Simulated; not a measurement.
These are results of an electronic-structure code, DFT PBE, scalar-relativistic, plane waves, PAW, and for the lanthanide a 4f-in-core norm-conserving potential, not measurements. Settings: cutoff 690 eV, Γ-centred meshes spaced at most about 0.3 Å⁻¹, and about 0.25 Å⁻¹ or finer for metals (2π included), Gaussian smearing. No spin polarisation.

All energies are static (0 K, no zero-point motion).

Two relaxed structures of Ho3N:

A.

```
CELL_PARAMETERS angstrom
6.66442 0.00000 0.00000
-3.33221 5.77156 0.00000
0.00000 0.00000 5.19371
ATOMIC_POSITIONS crystal
Ho 0.33333 0.66667 0.50000
Ho 0.66667 0.33333 0.50000
Ho 0.66353 0.00000 0.00000
Ho 0.00000 0.66353 0.00000
Ho 0.33647 0.33647 0.00000
Ho 0.00000 0.00000 0.50000
N 0.33333 0.66667 0.00000
N 0.66667 0.33333 0.00000
```

B.

```
CELL_PARAMETERS angstrom
3.59154 0.00000 0.00000
-1.79577 3.11036 0.00000
0.00000 0.00000 9.22949
ATOMIC_POSITIONS crystal
Ho 0.66667 0.33333 0.47586
Ho 0.00000 0.00000 0.80027
Ho 0.33333 0.66667 0.10813
N 0.00000 0.00000 0.56437
```

Question: Which form is favoured at zero pressure, and by what margin per atom?

Answer: B is lower, by 73 meV/atom. A has space group P-62m (No. 189), 25.0 Å³/atom and no gap on its mesh; B has space group P3m1 (No. 156), 25.8 Å³/atom and no gap. Counting Ho atoms around N (those within 1.25 times the shortest such distance or 1.15 times the sum of covalent radii; a plus sign parts nearer from farther groups), A has N 3+2 and B has N 4. The lower one is the more open, so pressure narrows the difference. In A, Ho on a site of symmetry -6 has 2 N at 2.60 Å, 6 Ho at 3.41 Å and 6 Ho at 3.85 Å; Ho on a site of symmetry m2m has 2 N at 2.21 Å, 6 Ho at 3.41–3.43 Å and 6 Ho at 3.83–3.88 Å; N has 3 Ho at 2.21 Å and 2 Ho at 2.60 Å; 1 more site not described. In B, Ho on its first site is surrounded by 3 N at 2.23 Å, 9 Ho at 3.59–3.64 Å and 3 Ho at 3.98 Å; Ho on its second site has 1 N at 2.18 Å and 12 Ho at 3.52–3.64 Å; N has 4 Ho at 2.18–2.23 Å; 1 more site not described. Both come from invented guesses. The lowest form computed isn't among them: it has space group I4/mmm (No. 139), 22.2 Å³/atom and lies 72 meV/atom below the best shown.

Cells relaxed within their symmetry can be saddle points. Some types were kept out of the candidates beforehand, so the set may lack a known form.

The lanthanide is trivalent by construction, without f bands, f moments or other valences.
